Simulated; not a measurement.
Kick test of a cell of TaTi5N6

It was reached by relaxing an invented guess, and it needn't be the stable form of this composition.

The calculation used DFT PBE, scalar-relativistic, plane waves, PAW. Cutoff 420 eV; k points 12×12×4 on the computed 12-atom cell (Γ-centred); Gaussian smearing, width 0.10 eV; no spin polarisation.

The cell below (12 atoms, space group P-3m1 (No. 164)) is relaxed within its symmetry.

```
Ti Ta N
1.0
     3.01920    0.00000    0.00000
    -1.50960    2.61471    0.00000
     0.00000    0.00000   14.87966
Ti Ta N
5 1 6
Direct
  0.00000 0.00000 0.00000
  0.66667 0.33333 0.16426
  0.33333 0.66667 0.32806
  0.66667 0.33333 0.67194
  0.33333 0.66667 0.83574
  0.00000 0.00000 0.50000
  0.66667 0.33333 0.91796
  0.33333 0.66667 0.08204
  0.00000 0.00000 0.24670
  0.66667 0.33333 0.41107
  0.33333 0.66667 0.58893
  0.00000 0.00000 0.75330
```

For the test it was strained at random (σ = 1.5 % a component), the atoms were moved at random (σ = 0.10 Å), and all was relaxed again on a coarse 12×12×2 mesh (in the run’s order of axes) with 0.20 eV smearing, with no symmetry imposed.

These runs have no spin–orbit coupling, which can matter for Ta.

Q: What happens?

A: It returns, within 1 meV/atom of the unmoved cell on that mesh and with the same symmetry when read at 0.1 Å. No instability shows in this cell; modes of other wave vectors, which need another repeat, aren't tested.

Wall times with 12 atoms in the input, where recorded: PBE single point, 8.6 s; PBE cell relaxation (2 runs), 95 s to 6 min each. They ran on 4 threads of Intel Xeon at 2.5 GHz (Skylake/Cascade Lake). Launch command: `dft run input.yaml --threads 4 --pin off --max-ram 8192MiB --backend cpu --events-out ev --progress --plain --runs-dir out`. The times give a sense of scale, and aren't a controlled comparison. The hosts were shared, and the program was a development build.
